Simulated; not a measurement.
# Dielectric response of SiC (10-10) films

Aim: the electronic and static ε of wurtzite SiC (10-10) from films of several thicknesses in a field.

Program: an electronic-structure code. Level of theory: plane-wave DFT, PBE, built-in PAW, in the first sound run; inputs show where later runs differ. Results are calculated unless marked as measured.

This is a report of a sequence of runs, with most program output left out.

**1. The structure**

The cell holds 12 atoms: 6 Si and 6 C. Its edges and angles: a = 3.080 Å, b = 5.050 Å, c = 24.224 Å, α = 90.0°, β = 90.0°, γ = 90.0°. It derives from SiC (wurtzite SiC). Vacuum lies along c.

**2. Relaxation, 12 atoms, units 3**

The structure is relaxed first, because levels and dipoles at a surface follow the positions of the outer atoms.

File input.yaml:

```yaml
crystal:
  lattice:
    - [3.08, 0.0, 0.0]
    - [0.0, 5.05, 0.0]
    - [0.0, 0.0, 24.2238359019]
  atoms:
    - { symbol: Si, position: [0.0, 0.0, 0.3715348814] }
    - { symbol: C, position: [0.0, 0.375, 0.3715348814] }
    - { symbol: Si, position: [0.5, 0.5, 0.408239201] }
    - { symbol: C, position: [0.5, 0.875, 0.408239201] }
    - { symbol: Si, position: [0.5, 0.0, 0.4816478402] }
    - { symbol: C, position: [0.5, 0.375, 0.4816478402] }
    - { symbol: Si, position: [0.0, 0.5, 0.5183521598] }
    - { symbol: C, position: [0.0, 0.875, 0.5183521598] }
    - { symbol: Si, position: [0.0, 0.0, 0.591760799] }
    - { symbol: C, position: [0.0, 0.375, 0.591760799] }
    - { symbol: Si, position: [0.5, 0.5, 0.6284651186] }
    - { symbol: C, position: [0.5, 0.875, 0.6284651186] }
kpoints:
  mp_grid: { grid: [8, 6, 1] }
hamiltonian:
  xc: pbe
scf:
  occupations: { method: fixed }
  convergence: { dr2_threshold: 1.0e-09 }
efield:
  axis: 3
  dipole_correction: true
  ramp_position: 0.97
  ramp_width: 0.06
relax:
  f_tol: 0.003
  max_steps: 100
output:
  write_potential: true
  write_density: true
  volumetric_format: npy
```

Command:

```bash
$ dft run input.yaml --threads 4 --pin off --max-ram 8192MiB --backend cpu --events-out ev --progress --plain --runs-dir out
```

Elapsed: 51 s, on 4 threads of Arm Neoverse V1, shared host; peak memory 0.75 GiB.

Step by step:

```tsv
step	energy less that of the first step (eV)	largest force component (eV/Å)
1	0.0000	2.4334
2	-0.8621	1.6447
3	-1.1281	2.2396
4	-1.2646	0.1329
5	-1.2678	0.0514
6	-1.2683	0.0067
7	-1.2683	0.0026
```

The run keeps the 2 symmetry operations that it works with, so distortions that break them were not tested.

The atoms that moved most (Å):

```tsv
atom	dx	dy	dz	length
Si1	0.000	0.118	0.241	0.268
Si11	0.000	0.118	-0.241	0.268
Si9	0.000	-0.044	0.090	0.100
Si3	0.000	-0.044	-0.090	0.100
C12	0.000	-0.049	-0.064	0.081
C2	0.000	-0.049	0.064	0.081
C4	0.000	-0.050	-0.048	0.070
C10	0.000	-0.050	0.048	0.070
```

Numbers from this step:

| Quantity | Value |
| --- | --- |
| gap on the k-mesh | 1.416 eV |
| dipole along the normal | 8.58e-6 e·Å |
| ionisation energy, upper face | 5.418 eV |
| electron affinity, upper face | 4.002 eV |

Running mean over 2.667 Å of the planar mean; the ramp of the sawtooth is left out. Table of electron's electrostatic potential energy less the highest filled level by z:

```tsv
z (Å)	electron's electrostatic potential energy less the highest filled level (eV)
3.0	5.42
3.5	5.42
4.0	5.42
4.5	5.42
5.0	5.42
5.5	5.41
6.0	5.38
6.5	5.29
7.0	4.90
7.5	3.41
8.0	0.132
8.5	-3.78
9.0	-6.57
9.5	-7.61
10.0	-8.23
10.5	-8.51
11.0	-8.03
11.5	-7.76
12.0	-7.83
12.5	-7.79
13.0	-7.83
13.5	-8.34
14.0	-8.45
14.5	-7.88
15.0	-7.18
15.5	-5.26
16.0	-1.64
16.5	2.12
17.0	4.46
17.5	5.18
18.0	5.36
18.5	5.40
19.0	5.41
19.5	5.42
20.0	5.42
20.5	5.42
21.0	5.42
```

The relaxation took 7 steps and lowered the energy by 1.3 eV; the largest force on the free atoms ends at 0.0026 eV/Å.

The gap is 1.42 eV, with the valence edge 5.42 eV and the conduction edge 4.00 eV under the upper vacuum level.

**3. Single point on the relaxed film, 12 atoms, units 3**

The film was relaxed beforehand; a single point on the relaxed positions gives its levels and potential.

File input.yaml:

```yaml
crystal:
  lattice:
    - [3.08, 0.0, 0.0]
    - [0.0, 5.05, 0.0]
    - [0.0, 0.0, 24.2238359019]
  atoms:
    - { symbol: Si, position: [0.0, 0.0233815648, 0.3814792391] }
    - { symbol: C, position: [0.0, 0.3653669837, 0.3741895401] }
    - { symbol: Si, position: [0.5, 0.4913093026, 0.4045410392] }
    - { symbol: C, position: [0.5, 0.8650714966, 0.4062395562] }
    - { symbol: Si, position: [0.5, 0.0025679092, 0.4827342851] }
    - { symbol: C, position: [0.5, 0.3773029077, 0.4817808676] }
    - { symbol: Si, position: [0.0, 0.5025678776, 0.5172657361] }
    - { symbol: C, position: [0.0, 0.8773028867, 0.5182191092] }
    - { symbol: Si, position: [0.0, -0.0086907092, 0.5954589769] }
    - { symbol: C, position: [0.0, 0.3650714503, 0.593760413] }
    - { symbol: Si, position: [0.5, 0.5233814252, 0.6185207885] }
    - { symbol: C, position: [0.5, 0.8653669049, 0.625810449] }
kpoints:
  mp_grid: { grid: [8, 6, 1] }
hamiltonian:
  xc: pbe
scf:
  occupations: { method: fixed }
  convergence: { dr2_threshold: 1.0e-09 }
efield:
  axis: 3
  dipole_correction: true
  ramp_position: 0.97
  ramp_width: 0.06
output:
  eigenvalues: true
  write_potential: true
  write_density: true
  volumetric_format: npy
```

Run time: 12 s. Hardware: 4 threads; peak memory 0.8 GiB.

This step gave:

```yaml
dipole_along_the_normal: 4.35e-6 e·Å
```

Running mean over 2.667 Å of the planar mean; the ramp of the sawtooth is left out. Electron's electrostatic potential energy less the highest filled level against z:

```tsv
z (Å)	electron's electrostatic potential energy less the highest filled level (eV)
3	5.42
4	5.42
5	5.42
6	5.38
7	4.90
8	0.132
9	-6.57
10	-8.23
11	-8.03
12	-7.83
13	-7.83
14	-8.45
15	-7.18
16	-1.64
17	4.46
18	5.36
19	5.41
20	5.42
21	5.42
```

The gap is 1.42 eV, with the valence edge 5.42 eV and the conduction edge 4.00 eV under the upper vacuum level.

**4. Single point, 12 atoms, units 3, field 0.05 V/Å**

A sawtooth potential applies the field, turning back in the middle of the vacuum. With the dipole correction the typed value is the field outside the slab. The induced dipole is small, so the SCF threshold is tight.

input.yaml: that of step 3 with these lines changed.

```diff
@@ -24,3 +24,3 @@
   occupations: { method: fixed }
-  convergence: { dr2_threshold: 1.0e-09 }
+  convergence: { dr2_threshold: 1.0e-10 }
 efield:
@@ -30,4 +30,4 @@
   ramp_width: 0.06
+  amplitude: 0.05
 output:
-  eigenvalues: true
   write_potential: true
```

Run time: 14 s. Hardware: 4 threads; peak memory 0.78 GiB; 54 s of CPU time.

This step gave:

| Item | Value |
| --- | --- |
| gap on the k-mesh | 1.400 eV |
| dipole along the normal | 0.03364 e·Å |

The dipole is 0.0336 e·Å, and the gap on the mesh 1.400 eV.

**5. Atoms held, 12 atoms, units 3, field -0.05 V/Å**

input.yaml: that of step 4 with these lines changed.

```diff
@@ -30,3 +30,3 @@
   ramp_width: 0.06
-  amplitude: 0.05
+  amplitude: -0.05
 output:
```

The job ended after 14 s (4 threads; peak memory 0.78 GiB; 54 s of CPU time).

The dipole is -0.0336 e·Å, and the gap on the mesh 1.400 eV.

**6. Response with the atoms held, 12 atoms, units 3**

This step: plane-wave DFT, PBE, built-in PAW; response to a field along the normal, atoms held.

The two fields give this film's response with the atoms held: the electronic part.

This step gave:

| Quantity | Value |
| --- | --- |
| equivalent conductor thickness p/(ε₀AE) | 7.826 Å |
| distance between the outer atoms | 6.095 Å |
| thickness | 8.002 Å |

Local field over the applied field, running mean. From the potentials at -0.05 and 0.05 V/Å; running mean over 2.667 Å, taken twice. The local field over applied field by z:

```tsv
z (Å)	local field over applied field
5	0.986
6	0.925
7	0.758
8	0.496
9	0.252
10	0.125
11	0.0983
12	0.0989
13	0.0983
14	0.113
15	0.213
16	0.434
17	0.705
18	0.898
19	0.979
20	0.997
```

Electrons, planar mean, per unit field. Table of induced electron density by z:

z (Å), induced electron density (e/Å³ per V/Å) and a bar from the least value:
```
      4.5    0.00001 ###############
      5.0    0.00002 ###############
      5.5    0.00007 ###############
      6.0    0.00018 ################
      6.5    0.00044 #################
      7.0    0.00103 ####################
      7.5    0.00212 #########################
      8.0    0.00328 ##############################
      8.5    0.00262 ###########################
      9.0    0.00102 ####################
      9.5   -0.00017 ##############
     10.0   -0.00088 ###########
     10.5   -0.00031 ##############
     11.0    0.00004 ###############
     11.5    0.00090 ###################
     12.0    0.00056 ##################
     12.5   -0.00124 ##########
     13.0   -0.00029 ##############
     13.5    0.00015 ################
     14.0    0.00063 ##################
     14.5    0.00082 ###################
     15.0   -0.00072 ############
     15.5   -0.00165 ########
     16.0   -0.00336 
     16.5   -0.00272 ###
     17.0   -0.00145 #########
     17.5   -0.00065 ############
     18.0   -0.00027 ##############
     18.5   -0.00010 ###############
     19.0   -0.00004 ###############
     19.5   -0.00001 ###############
     20.0    0.00000 ###############
```

By hand: between -0.05 and 0.05 V/Å the dipole changes by 0.06727 e·Å, a slope of 0.6727 e·Å²/V. A perfect conductor of thickness t has p = ε₀AEt, so t = 180.95 × 0.6727 / 15.554 = 7.83 Å (e/ε₀ = 180.95 V·Å, A in Å²).

The induced dipole is that of a conductor 7.83 Å thick.

**7. Relaxing in the field, 12 atoms, field 0.05 V/Å**

This step: plane-wave DFT, PBE, built-in PAW.

Now the atoms may follow the field. A weak field makes forces of meV/Å to tens of meV/Å, so the force tolerance is set well below the usual one.

input.yaml: that of step 5 with these lines changed.

```diff
@@ -30,3 +30,6 @@
   ramp_width: 0.06
-  amplitude: -0.05
+  amplitude: 0.05
+relax:
+  f_tol: 0.0006
+  max_steps: 70
 output:
```

Wall time 30 s (4 threads); peak memory 0.73 GiB.

Hardly anything moved in the relaxation; the energy changed by under 0.2 meV an atom.

Numbers from this step:

- gap on the k-mesh: 1.408 eV
- dipole along the normal: 0.03504 e·Å

The relaxation took 4 steps and lowered the energy by 3.6e-5 eV; the largest force on the free atoms ends at 3.4e-4 eV/Å.

The dipole is 0.0350 e·Å, and the gap on the mesh 1.408 eV.

**8. Relaxing in the field, 12 atoms, field -0.05 V/Å**

The opposite sign, again from the field-free geometry; the difference of the two cancels what relaxes without a field.

input.yaml: that of step 7 with these lines changed.

```diff
@@ -30,3 +30,3 @@
   ramp_width: 0.06
-  amplitude: 0.05
+  amplitude: -0.05
 relax:
```

Run time: 30 s. Hardware: 4 threads; peak memory 0.73 GiB.

No atom moved by 0.005 Å in the relaxation.

The relaxation took 4 steps and lowered the energy by 3.6e-5 eV; the largest force on the free atoms ends at 3.4e-4 eV/Å.

The dipole is -0.0350 e·Å, and the gap on the mesh 1.408 eV.

**9. Response with the atoms relaxed, 12 atoms, units 3**

This step: plane-wave DFT, PBE, built-in PAW; response to a field along the normal, atoms relaxed.

The two relaxed runs give the static response.

This step gave:

| Property | Result |
| --- | --- |
| equivalent conductor thickness p/(ε₀AE) | 8.153 Å |

Local field over the applied field, running mean. From the potentials at -0.05 and 0.05 V/Å; running mean over 2.667 Å, taken twice. The local field over applied field by z:

z (Å), local field over applied field and a bar:
```
        5      0.986 ##############################
        6      0.926 ############################
        7      0.760 ######################
        8      0.472 #############
        9      0.216 #####
       10      0.080 #
       11      0.061 
       12      0.066 
       13      0.059 
       14      0.072 
       15      0.171 ####
       16      0.406 ###########
       17      0.701 #####################
       18      0.899 ###########################
       19      0.980 #############################
       20      0.997 ##############################
```

The induced dipole is that of a conductor 8.15 Å thick.

**10. Relaxation, 16 atoms, units 4**

This step: plane-wave DFT, PBE, built-in PAW.

System of this step: SiC (10-10), 4 units. The cell holds 16 atoms: 8 Si and 8 C. Cell: a = 3.080 Å, b = 5.050 Å, c = 26.891 Å, α = 90.0°, β = 90.0°, γ = 90.0°. It derives from SiC (wurtzite SiC). Vacuum lies along c.

The next thickness, treated alike, so that differences show the interior and the faces cancel.

File input.yaml:

```yaml
crystal:
  lattice:
    - [3.08, 0.0, 0.0]
    - [0.0, 5.05, 0.0]
    - [0.0, 0.0, 26.8911941455]
  atoms:
    - { symbol: Si, position: [0.0, 0.0, 0.3346820506] }
    - { symbol: C, position: [0.0, 0.375, 0.3346820506] }
    - { symbol: Si, position: [0.5, 0.5, 0.3677456405] }
    - { symbol: C, position: [0.5, 0.875, 0.3677456405] }
    - { symbol: Si, position: [0.5, 0.0, 0.4338728202] }
    - { symbol: C, position: [0.5, 0.375, 0.4338728202] }
    - { symbol: Si, position: [0.0, 0.5, 0.4669364101] }
    - { symbol: C, position: [0.0, 0.875, 0.4669364101] }
    - { symbol: Si, position: [0.0, 0.0, 0.5330635899] }
    - { symbol: C, position: [0.0, 0.375, 0.5330635899] }
    - { symbol: Si, position: [0.5, 0.5, 0.5661271798] }
    - { symbol: C, position: [0.5, 0.875, 0.5661271798] }
    - { symbol: Si, position: [0.5, 0.0, 0.6322543595] }
    - { symbol: C, position: [0.5, 0.375, 0.6322543595] }
    - { symbol: Si, position: [0.0, 0.5, 0.6653179494] }
    - { symbol: C, position: [0.0, 0.875, 0.6653179494] }
kpoints:
  mp_grid: { grid: [8, 6, 1] }
hamiltonian:
  xc: pbe
scf:
  occupations: { method: fixed }
  convergence: { dr2_threshold: 1.0e-09 }
efield:
  axis: 3
  dipole_correction: true
  ramp_position: 0.97
  ramp_width: 0.06
relax:
  f_tol: 0.003
  max_steps: 100
output:
  write_potential: true
  write_density: true
  volumetric_format: npy
```

It took 82 s on 4 threads; peak memory 0.9 GiB.

Step by step:

```tsv
step	energy less that of the first step (eV)	largest force component (eV/Å)
1	0.0000	2.4069
2	-0.8532	1.6575
3	-1.1077	2.1739
4	-1.2373	0.1080
5	-1.2400	0.0411
6	-1.2402	0.0078
7	-1.2402	0.0018
```

Forces are held to the 2 operations that the run works with; a distortion that breaks them can't arise in this run.

The atoms that moved most (Å):

```tsv
atom	dx	dy	dz	length
Si1	0.000	0.114	0.228	0.255
Si15	0.000	0.114	-0.228	0.255
Si3	0.000	-0.050	-0.089	0.102
Si13	0.000	-0.050	0.089	0.102
C2	0.000	-0.053	0.058	0.078
C16	0.000	-0.053	-0.058	0.078
C14	0.000	-0.053	0.052	0.074
C4	0.000	-0.053	-0.052	0.074
```

The relaxation took 7 steps and lowered the energy by 1.2 eV; the largest force on the free atoms ends at 0.0018 eV/Å.

The gap is 1.47 eV, with the valence edge 5.52 eV and the conduction edge 4.06 eV under the upper vacuum level.

**11. Single point on the relaxed film, 16 atoms, units 4**

File input.yaml:

```yaml
crystal:
  lattice:
    - [3.08, 0.0, 0.0]
    - [0.0, 5.05, 0.0]
    - [0.0, 0.0, 26.8911941455]
  atoms:
    - { symbol: Si, position: [0.0, 0.0225947801, 0.3431579667] }
    - { symbol: C, position: [0.0, 0.3645809269, 0.3368241376] }
    - { symbol: Si, position: [0.5, 0.4900511729, 0.3644260165] }
    - { symbol: C, position: [0.5, 0.8644227077, 0.3658191603] }
    - { symbol: Si, position: [0.5, 0.0040518839, 0.4342306521] }
    - { symbol: C, position: [0.5, 0.3779887572, 0.4336672179] }
    - { symbol: Si, position: [0.0, 0.4998165546, 0.4664495454] }
    - { symbol: C, position: [0.0, 0.876493221, 0.466491532] }
    - { symbol: Si, position: [0.0, -0.0001834514, 0.5335504543] }
    - { symbol: C, position: [0.0, 0.3764932126, 0.5335084683] }
    - { symbol: Si, position: [0.5, 0.5040518867, 0.5657693471] }
    - { symbol: C, position: [0.5, 0.8779887604, 0.5663327826] }
    - { symbol: Si, position: [0.5, -0.0099488297, 0.6355739828] }
    - { symbol: C, position: [0.5, 0.3644227056, 0.6341808401] }
    - { symbol: Si, position: [0.0, 0.5225947806, 0.6568420338] }
    - { symbol: C, position: [0.0, 0.8645809308, 0.6631758626] }
kpoints:
  mp_grid: { grid: [8, 6, 1] }
hamiltonian:
  xc: pbe
scf:
  occupations: { method: fixed }
  convergence: { dr2_threshold: 1.0e-09 }
efield:
  axis: 3
  dipole_correction: true
  ramp_position: 0.97
  ramp_width: 0.06
output:
  eigenvalues: true
  write_potential: true
  write_density: true
  volumetric_format: npy
  elf: true
```

Run time: 21 s. Hardware: 4 threads; peak memory 0.97 GiB; 81 s of CPU time.

The gap is 1.47 eV, with the valence edge 5.52 eV and the conduction edge 4.06 eV under the upper vacuum level.

**12. Atoms held, 16 atoms, units 4, field 0.05 V/Å**

input.yaml: that of step 11 with these lines changed.

```diff
@@ -28,3 +28,3 @@
   occupations: { method: fixed }
-  convergence: { dr2_threshold: 1.0e-09 }
+  convergence: { dr2_threshold: 1.0e-10 }
 efield:
@@ -34,4 +34,4 @@
   ramp_width: 0.06
+  amplitude: 0.05
 output:
-  eigenvalues: true
   write_potential: true
@@ -39,2 +39 @@
   volumetric_format: npy
-  elf: true
```

It took 23 s on 4 threads; peak memory 0.96 GiB.

The dipole is 0.0435 e·Å, and the gap on the mesh 1.463 eV.

**13. Atoms held, 16 atoms, units 4, field -0.05 V/Å**

input.yaml: that of step 12 with these lines changed.

```diff
@@ -34,3 +34,3 @@
   ramp_width: 0.06
-  amplitude: 0.05
+  amplitude: -0.05
 output:
```

Run time: 23 s. Hardware: 4 threads; peak memory 0.96 GiB.

The dipole is -0.0435 e·Å, and the gap on the mesh 1.463 eV.

**14. Response with the atoms held, 16 atoms, units 4**

This step: plane-wave DFT, PBE, built-in PAW; response to a field along the normal, atoms held.

Local field over the applied field, running mean. From the potentials at -0.05 and 0.05 V/Å; running mean over 2.667 Å, taken twice. Local field over applied field against z:

```tsv
z (Å)	local field over applied field
4.5	0.994
5.0	0.985
5.5	0.965
6.0	0.924
6.5	0.855
7.0	0.756
7.5	0.631
8.0	0.494
8.5	0.362
9.0	0.254
9.5	0.177
10.0	0.132
10.5	0.113
11.0	0.110
11.5	0.114
12.0	0.117
12.5	0.121
13.0	0.123
13.5	0.123
14.0	0.123
14.5	0.120
15.0	0.117
15.5	0.113
16.0	0.110
16.5	0.115
17.0	0.139
17.5	0.191
18.0	0.275
18.5	0.389
19.0	0.524
19.5	0.660
20.0	0.780
20.5	0.872
21.0	0.935
21.5	0.971
22.0	0.988
22.5	0.995
```

The induced dipole is that of a conductor 10.12 Å thick.

(Continued in part 2 of 3.)

[Logs are printed without paths, hosts, clocks, repeated set-up lines and the standing remarks that a program may print on its own settings, such as how far it seeks lower states.]

[Hosts, paths, dates, database ids (printed as entryN), source tags and the programs' standing remarks are cut or masked in the printed files.]

[Maps of the electrostatic potential energy from the program leave out the sawtooth potential of an applied field or a dipole correction, so their vacuum need not be flat; planar profiles and work functions include it.]
